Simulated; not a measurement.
## RbAcSe₂ (NaFeO2-type structure), explained

Method: LDA, scalar-relativistic; no spin polarisation; PAW, 600 eV, Γ-centred 6×6×6 mesh, 0.05 eV Gaussian smearing; PAW files: the program's generated set soft_2.

The cell came from substitution into a structure type; whether the compound takes it is for experiment to say.

The relaxed structure (symmetry read at 0.01 Å). It takes space group R-3m (No. 166, trigonal). Conventional cell: a = 4.507 Å, b = 4.507 Å, c = 23.166 Å, α = 90.00°, β = 90.00°, γ = 120.00°. Around Rb (site symmetry -3m) lie 6 Se at 3.42 Å. Ac (site symmetry -3m) is surrounded by 6 Se at 3.08 Å. Around Se (site symmetry 3m) lie 3 Ac at 3.08 Å and 3 Rb at 3.42 Å. (Neighbours are counted to 15 % beyond the shortest distance.)

Should it be a metal or an insulator?

Formal charges Rb⁺, Ac³⁺, Se²⁻ balance and leave closed shells on every ion, so a band insulator is expected, and the gap is 2.26 eV.

What kind of gap is it?

It is indirect: 2.26 eV, against 2.43 eV for the smallest direct gap. Within 0.6 eV of the edges the projected states are 86 % Se 4p at the top of the valence band and 77 % Ac 6d at the bottom of the conduction band. Crossing the gap moves an electron from the anion's filled p shell to the metal's empty orbitals, as in polar semiconductors.

What fixes the bond lengths?

Shannon's ionic radii give a check on the bond lengths: Rb⁺ with 6 neighbours 1.52 Å + Se²⁻ 1.98 Å = 3.50 Å against a computed mean of 3.42 Å; Ac³⁺ with 6 neighbours 1.12 Å + Se²⁻ 1.98 Å = 3.10 Å against a computed mean of 3.08 Å. Sums and bonds agree within 3 %, so ion sizes set the bond lengths.

How stiff is it, in energy terms?

B0·V0 = 35.3 GPa × 33.97 Å³ = 7.48 eV/atom sets the scale: near the minimum ΔE ≈ ½ B0 V0 x², with x = V/V0 − 1, and a pressure of 0.4 GPa squeezes the volume by about 1 %. At the ends of the curve: x = −4.0 % predicts 6.1 meV/atom and the run gives 6.7; x = +3.9 % predicts 5.8 meV/atom and the run gives 5.4. The curve is steeper than the parabola on the compressed side and flatter on the expanded side: the bulk modulus rises with pressure.

All results together:

```
Volume                                                : 33.95 Å³/atom
Band gap                                              : 2.26 eV
Smallest direct gap                                   : 2.43 eV
f electrons (orthogonalised atomic orbitals)          : Ac 0.51
Formation energy from the elements (0 K, uncorrected) : -1.79 eV/atom
Bulk modulus (Birch–Murnaghan)                        : 35 GPa
Pressure derivative B0′                               : 5.0
```

Semilocal functionals underestimate band gaps, commonly by a third or more. No spin–orbit coupling, a notable omission for heavy elements.

Wall-clock times with 4 atoms in the input, where recorded: LDA fixed-volume relaxation (4 runs), 37 to 41 s each; LDA single point, 45 s. They ran on 4 threads of Arm Neoverse N1. Launch command: `dft run input.yaml --threads 4 --pin off --max-ram 4096MiB --backend cpu --events-out ev --progress --plain --runs-dir out`. This isn't a like-for-like benchmark. The hosts were shared, and the program was a development build.
